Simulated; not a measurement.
## Tl2Br3: stable or not

It was reached by relaxing an invented guess, and it needn't be the stable form of this composition.

Method: DFT PBE, scalar-relativistic, plane waves, PAW. The final run on the 5-atom cell used 420 eV, a Γ-centred 6×6×8 mesh, 0.10 eV smearing and no spin polarisation.

```
Tl Br
1.0
     5.93932    0.00000    0.00000
     0.00000    5.93932    0.00000
     0.00000    0.00000    5.79801
Tl Br
2 3
Direct
  0.50000 0.50000 0.55815
  0.00000 0.00000 0.87318
  0.50000 0.50000 0.06702
  0.50000 0.00000 0.59234
  0.00000 0.50000 0.59234
```

The zero of energy is the elements' standard structures at the same level; no fitted shifts are applied. The references include crystalline Br.

Question: These tests were run: energy against the elements; random kick, then relaxation without symmetry; phonons at Γ. What do they show?

Answer:

| test | result |
| --- | --- |
| energy against the elements | −0.68 eV/atom |
| random kick, then relaxation without symmetry | returns |
| phonons at Γ | lowest optical mode ≈0 cm⁻¹ |

It fails none of these tests outright. Whether a mixture of other phases lies lower isn't tested here. Phonons away from Γ weren't computed. Undecided: phonons at Γ (too near zero for this accuracy).

Spin–orbit coupling, which can matter for Tl, is left out. An odd number of electrons in the primitive cell allows no gap without spin; a larger cell or a magnetic state could open one. The reference form of Br is held partly by dispersion forces, which this level lacks. The kick test ran on a coarse mesh. The run for the phonons used a 6×6×8 k mesh and Fermi–Dirac smearing of 0.15 eV.

Wall time of the runs, where recorded: PBE single point (5 atoms), 7 s; PBE cell relaxation (2 runs, 5 atoms), 56 to 97 s each; PBE phonon run, 5.8 min. They ran on one thread of Intel Xeon Platinum 8259CL (Skylake/Cascade Lake). Launch command: `dft run input.yaml --threads 1 --pin off --max-ram 2560MiB --backend cpu --events-out ev --progress --plain --runs-dir out`. This isn't a like-for-like benchmark. The hosts were shared, and the program was a development build.
